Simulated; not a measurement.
Method: DFT PBE, scalar-relativistic, plane waves, PAW. All cells share a 420 eV cutoff and Γ-centred k meshes spaced at most about 0.3 Å⁻¹ (2π included). No spin polarisation.

These are static total energies at zero pressure.

Two forms of BiSbS₄ were relaxed alike.

A.

```
CELL_PARAMETERS angstrom
6.37751 0.00000 0.00000
0.00000 6.96990 0.00000
-1.12330 0.00000 6.71309
ATOMIC_POSITIONS crystal
Sb 0.00000 0.85102 0.75000
Sb 0.00000 0.14898 0.25000
Bi 0.50000 0.68583 0.25000
Bi 0.50000 0.31417 0.75000
S 0.76163 0.57743 0.59581
S 0.23837 0.57743 0.90419
S 0.23594 0.91327 0.48190
S 0.76406 0.91327 0.01810
S 0.23837 0.42257 0.40419
S 0.76163 0.42257 0.09581
S 0.23594 0.08673 0.98189
S 0.76406 0.08673 0.51811
```

B.

```
CELL_PARAMETERS angstrom
-3.19340 3.19340 7.36041
3.19340 -3.19340 7.36041
3.19340 3.19340 -7.36041
ATOMIC_POSITIONS crystal
Sb 0.00000 0.00000 0.00000
Sb 0.75000 0.25000 0.50000
Bi 0.25000 0.75000 0.50000
Bi 0.50000 0.50000 0.00000
S 0.65177 0.09605 0.92490
S 0.17114 0.72686 0.07509
S 0.90395 0.82886 0.55572
S 0.27314 0.34823 0.44428
S 0.57886 0.52314 0.42490
S 0.84605 0.42114 0.94428
S 0.09823 0.15395 0.57510
S 0.47686 0.90177 0.05572
```

Question: Which is lower in energy, and by how much?

Answer: They are level within the accuracy (1 meV/atom apart, with A the lower in these runs). A has space group P2/c (No. 13), 24.9 Å³/atom and a gap of 0.27 eV on its mesh; B has Sb and Bi ordered on fluorite sites, space group I4_1/a (No. 88), 25.0 Å³/atom and a gap of 0.43 eV. Counting S atoms around Bi and Sb (those within 1.25 times the shortest such distance or 1.15 times the sum of covalent radii, 1.27 where that leaves under three), A has Bi 6, Sb 6 and B has Bi 8, Sb 4. In A, Sb has 6 S at 2.55–2.59 Å; around Bi lie 6 S at 2.76–2.95 Å; around S on its first site lie 1 Sb at 2.55 Å and 2 Bi at 2.76–2.80 Å; 1 more site not described. In B, Sb is surrounded by 4 S at 2.42 Å; Bi is surrounded by 4 S at 2.85 Å and 4 S at 3.07 Å; S is surrounded by 1 Sb at 2.42 Å, 1 Bi at 2.85 Å and 1 Bi at 3.07 Å. Both come from invented guesses. The lowest form computed isn't among them: it has Sb and Bi ordered on cadmium iodide sites, space group P2/m (No. 10), 29.1 Å³/atom and lies 78 meV/atom below the best shown.

Spin–orbit coupling, which can matter for Bi and Sb, is left out. Kohn–Sham gaps at this level usually fall short of measured ones. The missing spin–orbit coupling can work the other way here. Cells relaxed within their symmetry can be saddle points. Some structure types and database cells were kept out of the candidates from the start, so a known form may be missing.
